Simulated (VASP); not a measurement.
Ag (an interface model): single point with PBE

Ag (an interface model):

```
Ag
1.0
     2.93077    0.00000    0.00000
    -1.46539    2.53812    0.00000
     0.00000    0.00000   28.71560
Ag
12
Direct
  0.00000 0.00000 0.00000
  0.33333 0.66667 0.08333
  0.66667 0.33333 0.16667
  0.00000 0.00000 0.25000
  0.33333 0.66667 0.33333
  0.66667 0.33333 0.41667
  0.00000 0.00000 0.50000
  0.66667 0.33333 0.58333
  0.33333 0.66667 0.66667
  0.00000 0.00000 0.75000
  0.66667 0.33333 0.83333
  0.33333 0.66667 0.91667
```

The cell was built by a generator and needn't be a form met in nature.

```
Program             : VASP 6.6.1
Task                : single point
Functional          : PBE
Potentials or basis : VASP PAW PBE potentials, release 64 (Ag)
Cutoff              : 520 eV
k mesh              : 18 × 18 × 3
Occupations         : methfessel-paxton, width 0.1 eV
Spin                : no spin polarisation
```

The pressure is 0.1 GPa. The largest force is 0.015 eV/Å and the band gap on the k mesh is none (metal or under the smearing width).

Forces on the atoms (eV/Å):
```
Ag   0.000  0.000  0.000
Ag   0.000  0.000  0.015
Ag   0.000  0.000  0.003
Ag   0.000  0.000  0.000
Ag   0.000  0.000 -0.003
Ag   0.000  0.000 -0.015
Ag   0.000  0.000  0.000
Ag   0.000  0.000  0.015
Ag   0.000  0.000  0.003
Ag   0.000  0.000  0.000
Ag   0.000  0.000 -0.003
Ag   0.000  0.000 -0.015
```

Levels at points of the mesh, in eV from the Fermi level:
```csv
k point,band 64,band 65,band 66,band 67,band 68,band 69,band 70,band 71
"(0.00, 0.00, 0.00)",-3.07,-3.07,-3.03,-3.03,-2.96,-2.96,-1.45,-1.45
"(0.50, 0.00, 0.00)",0.51,0.60,0.94,0.98,1.26,1.26,1.47,1.53
```

It took 4.4 min on 4 MPI ranks on AMD EPYC 9R45 96-Core Processor (Zen 5), with other jobs on the host, peak memory 0.88 GiB a rank.
